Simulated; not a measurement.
Level of theory: DFT PBE, scalar-relativistic, plane waves, PAW. All cells share a 420 eV cutoff and Γ-centred k meshes spaced at most about 0.3 Å⁻¹ (about 0.25 or finer for metals, 2π included). Collinear spin in cells that started with moments and kept them past the coarse steps, no spin elsewhere.

Temperature and zero-point effects are left out. All come from trial cells, and lower structures may exist.

**Question.** Which of these relaxed structures of Fe3Co is the lowest in energy?
A.

Space group P-6m2 (No. 187). a = 2.471 Å, b = 2.471 Å, c = 7.968 Å, α = 90.00°, β = 90.00°, γ = 120.00°
```
atom  site  symmetry       x       y       z
  Fe    1a      -6m2  0.0000  0.0000  0.0000
  Fe    2h       3m. 0.3333  0.6667  0.2463
  Co    1b      -6m2  0.0000  0.0000  0.5000
```

B.

Space group P-6m2 (No. 187). a = 2.512 Å, b = 2.512 Å, c = 8.559 Å, α = 90.00°, β = 90.00°, γ = 120.00°
```csv
atom,site,symmetry,x,y,z
Fe,1b,-6m2,0.0000,0.0000,0.5000
Fe,2h,3m.,0.3333,0.6667,0.2452
Co,1a,-6m2,0.0000,0.0000,0.0000
```

**Answer.** A. It has Fe and Co ordered on hcp sites, space group P-6m2 (No. 187); the next, B, with Fe and Co ordered on hcp sites, space group P-6m2 (No. 187), lies 67 meV/atom higher. Largest moments: A 1.4 μB, B 2.6 μB. Counting all near atoms (those within 1.25 times the shortest distance at each site), the lowest and the next both have Fe 12, Co 12. Even the lowest lies +0.09 eV/atom against the elements.

The magnetic state reached may not be the lowest. Cells relaxed within their symmetry can be saddle points. Some types were kept out of the candidates beforehand, so the set may lack a known form.

Run times: of two of the runs behind this (PBE cell relaxation; inputs of 4 atoms), the shorter took 8.1 min of wall time and the longer 8.2 min, on 4 threads of Intel Xeon at 2.5 GHz (Skylake/Cascade Lake). Launch command: `dft run input.yaml --threads 4 --pin off --max-ram 8192MiB --backend cpu --events-out ev --progress --plain --runs-dir out`. The hosts were shared, so the times are rough. The program was a development build.
